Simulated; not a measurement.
## What moves the gap on the k mesh of LaAs?

```yaml
crystal:
  lattice:
    - [0.00000, 3.40305, 3.40305]
    - [3.40305, 0.00000, 3.40305]
    - [3.40305, 3.40305, 0.00000]
  atoms:
    - { symbol: La, position: [0.00000, 0.00000, 0.00000] }
    - { symbol: As, position: [0.25000, 0.25000, 0.25000] }
```

Atom numbers follow the list: La1, As2.

The conventional cell has a = 6.806 Å, b = 6.806 Å, c = 6.806 Å, α = 90.00°, β = 90.00°, γ = 90.00°. La (atom 1) is surrounded by 4 As at 2.95 Å. Around As (atom 2) lie 4 La at 2.95 Å.

The cell was built from the zincblende type and relaxed in the same program, and has space group F-43m; it needn't be a known or the stable phase.

All numbers below come from an electronic-structure code, DFT, PBE, all-electron LAPW, scalar-relativistic.

Numerical set-up: a Γ-centred 10×10×10 k mesh, Fermi–Dirac smearing of 0.03 eV, basis error target 0.5 meV/atom, no spin polarisation.

Spin–orbit coupling is off unless a change turns it on.

Spin–orbit coupling changes the gaps of such heavy atoms strongly.

In this reference run the gap on the k mesh is 1.45 eV. Each change below is made alone, on the same k mesh, with fractional coordinates held unless an atom is moved; x, y and z are the Cartesian axes.

Q: Order the changes by the shift of the gap on the k mesh, most negative first.
A. volume scaled by 0.95
B. atom 1 (La) moved by (0.0000, 0.0000, 0.2000) Å
C. equal xy, yz and zx engineering shear strains of -1.5 %
D. volume scaled by 1.05

A: B (-0.11 eV), A (-0.04 eV), C (0.00 eV), D (+0.03 eV).

Time and hardware: 5 timed runs behind this (inputs of 2 atoms) needed 31 to 59 s of wall time each (median 38 s), on one thread of AMD EPYC 9B14 (Zen 4) or Arm Neoverse V2. Launch command: `dft run input.yaml --threads 1 --pin off --max-ram 2048MiB --backend cpu --events-out ev --progress --plain --runs-dir out`. The hosts were shared, so the times are rough. The program was a development build.
